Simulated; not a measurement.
La, a known structure type with other elements, at an estimated volume

```xyz
2
Lattice="1.9647 3.2821 -0.0476 -1.9445 3.2704 -0.0274 -0.0320 -0.0686 6.3723" Properties=species:S:1:pos:R:3 pbc="T T T"
La    0.0501    2.0958    1.5039
La   -0.0154    4.3861    4.6888
```

The numbers come from plane-wave PAW DFT: r2SCAN, no spin polarisation, 500 eV, 5×5×3 (shifted by 0.5, 0, 0.5 steps) k points, fermi-dirac occupations (width 0.1 eV). Nothing was relaxed.

(1) Is there a gap?

(2) Describe some of the short contacts.

(3) Are the atoms at rest?

(4) What does the stress say?

Origin: a known structure type with other elements, at an estimated volume, so it need not be a known compound. Caveats: many states at the Fermi level without spin polarisation, so a magnetic state may lie lower; the k mesh is coarse if the cell is a metal; f levels without a U or exact exchange are poorly placed.

Run time, from a saved density: 49 s on 1 thread of Arm Neoverse N1 (shared host), peak memory 0.55 GiB. The time holds forces, stress, Bader, DOS, ELF.

Results:

(1) It is a metal, with about 5 states/eV a cell as the mean within 0.25 eV of the Fermi level, mostly La d (83 %).

(2) La–La at 3.80 Å: least valence density 0.08 e/Å³ and ELF 0.10 there. These are pseudo-fields; inside the PAW spheres they differ from the all-electron ones.

(3) Nearly at rest: the largest force is 0.029 eV/Å.

(4) The pressure is -1.4 GPa (compression positive), so with the atoms held at these fractions the cell would first shrink. The principal stresses -2.0, -1.7, -0.5 GPa differ, so its shape would change too.
